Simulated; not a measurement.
B₄As₃N, ordered on the zincblende lattice with 8 atoms a cell, 8 atoms and 62 valence electrons in a cell of about 93 Å³, was run 8 times, each time on 4 threads of Intel(R) Xeon(R) Processor @ 2.50GHz (Skylake/Cascade Lake) (shared host).

| run | k mesh | irreducible k | cutoff (eV) | plane waves | bands | SCF iterations | wall time | peak host memory (GiB) |
| --- | --- | --- | --- | --- | --- | --- | --- | --- |
| relaxation, PBE | 8×8×4 | 45 | 420 | 1831 | 39 | 60 | 54 s | 0.49 |
| relaxation, r2SCAN | 8×8×4 | 45 | 500 | 2349 | 39 | 28 | 60 s | 0.66 |
| bands, PBE | 8×8×4 | 45 | 420 | 1823 | 37 | 7 | 12 s | 0.51 |
| single point, r2SCAN | 8×8×4 | 45 | 500 | 2349 | 37 | 8 | 16 s | 0.61 |
| single point, HSE06 | 4×4×2 | 12 | 420 | 1823 | 37 | 19 | 98 s | 1.3 |
| single point, PBE+SOC | 8×8×4 | 45 | 420 | 1823 | 74 | 9 | 56 s | 1.2 |
| field response, r2SCAN | 6×6×2 | 32 | 500 | 2349 | 39 | 15 | 3.3 min | 1.6 |
| single point, PBE0 | 4×4×2 | 12 | 420 | 1823 | 37 | 22 | 110 s | 1.3 |

The slowest run (field response, r2SCAN) took about 16 times as long as the quickest (bands, PBE).

Only the levels marked +SOC include spin-orbit coupling.
